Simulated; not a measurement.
## LiH (zincblende): gap against strain (uniaxial along z, other directions held)

LiH (zincblende), relaxed with r2SCAN in a PAW code, then strained (uniaxial along z, other directions held; changes of length per length, axes as in the cell below) with the atoms relaxed again within the symmetry that is left. It is cubic, F-43m (No. 216); a = 4.290 Å in the conventional setting, 9.87 Å³ an atom. Li is surrounded by 4 H at 1.86 Å; H is surrounded by 4 Li at 1.86 Å. The cell comes from a prototype generator: it can be a known phase or a hypothetical one. Spin polarisation is off.

```yaml
crystal:
  lattice:
    - [0.00000, 2.14512, 2.14512]
    - [2.14512, 0.00000, 2.14512]
    - [2.14512, 2.14512, 0.00000]
  atoms:
    - { symbol: Li, position: [0.00000, 0.00000, 0.00000] }
    - { symbol: H, position: [0.25000, 0.25000, 0.25000] }
```

Gaps are the least over each mesh (HSE06 8×8×8 when unstrained) and the special points, which keep their unstrained names; stress is the change from the unstrained cell, compression positive.

```
strain (%)  gap, HSE06 (eV)  edges, HSE06  stress along the strain, r2SCAN (GPa)  energy rise, r2SCAN (meV/atom)
     -3.75            5.278         W → L                                      –                               –
     -1.13            5.254         W → L                                      –                               –
       0.0            5.245         W → L                                   0.00                             0.0
     +0.37            5.232         W → L                                  -0.14                             0.0
     +1.54            5.189         W → L                                      –                               –
     +3.31            5.126         W → L                                  -1.25                             1.2
```

Between zero and the nearest strains the slope of the HSE06 gap against strain is -0.007 eV per percent for negative and -0.037 for positive strain.

The meshes of the hybrids are coarse, so their gaps aren't converged to the digits shown.

Run times: 13 timed runs behind this (inputs of 2 atoms) needed 0.37 to 44 s of wall time each (median 2.9 s), on 2 to 4 threads of AMD EPYC 9R45 (Zen 5), where recorded. Of these: r2SCAN relaxation, 0.9 s on 2 threads; r2SCAN single point (3 runs), 0.58 to 2.9 s each on 2 to 4 threads; HSE06 single point (6 runs), 9.5 to 44 s each on 2 to 4 threads. Launch command of the longest: `dft run input.yaml --threads 4 --pin off --max-ram 3686MiB --backend cpu --events-out ev --progress --plain --runs-dir out`. The times give a sense of scale, and aren't a controlled comparison. Some hosts were shared, so the times are rough. The program was a development build.
